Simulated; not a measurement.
Al started in the widest void in wurtzite AlN, 97 atoms, charge +3

All numbers come from an electronic-structure code (PAW, plane waves, no spin–orbit coupling) at the single k point (¼, ¼, ¼) without its symmetry partners. The atoms were relaxed with PBEsol in a fixed cell; other functionals are single points on those atoms unless said otherwise. The valence top and gap of the host come from its small cell on a dense mesh, with the band extrema sought between the mesh points, lined up by the mean potential, PBEsol gap 4.09 eV, HSE06 gap 5.54 eV. The charge correction uses an assumed dielectric constant of 8.5.

Cell: a = 9.341 Å, b = 10.787 Å, c = 9.967 Å, α = 90.00°, β = 90.00°, γ = 90.00°.

Nearest atoms after relaxation, from the placed atom (for vacancies from the middle of the vacant sites): N at 1.91 Å, N at 1.91 Å, N at 1.92 Å, N at 2.25 Å, N at 2.25 Å, N at 2.27 Å, Al at 2.33 Å, Al at 2.33 Å.

Chemical potentials μ are those of reference phases of the elements at zero temperature by the same functional (the usual solids, diamond for C, grey Sn, and the molecules H2, N2, O2, F2, Cl2, Br2 and S8).

```csv
functional,E(defect) − E(host) − Σ nμ + q·E_VBM (eV),monopole (eV),alignment (eV),formation energy at E_F = VBM (eV),moment (μB),"wall time, shared host"
PBEsol,-2.53,2.15,0.21,-0.17,0 (no spin),53 s on 7 threads of Neoverse-V2 (relaxation)
```

Estimate the formation energy and moment that HSE06 gives on these atoms.

-2.31 eV at E_F = VBM (-4.71 eV before the monopole term 2.15 eV and the alignment 0.25 eV), moment 0 (no spin).

HSE06 one-electron levels near the gap (the ten most localised at most), from the host's valence top, not corrected for the charge's images:

| level (eV) | spin | filling | atoms sharing it | element of the atom with most weight |
| --- | --- | --- | --- | --- |
| -0.28 | both | 2.00 | 48.3 | spread |
| -0.25 | both | 2.00 | 43.5 | spread |
| -0.17 | both | 2.00 | 46.7 | spread |
| -0.05 | both | 2.00 | 37.9 | spread |

All elements are taken at their own reference at once; growth conditions shift these energies, within the limits that competing phases set.

One k point and a cell of this size can leave errors of several tenths of an eV in such numbers.
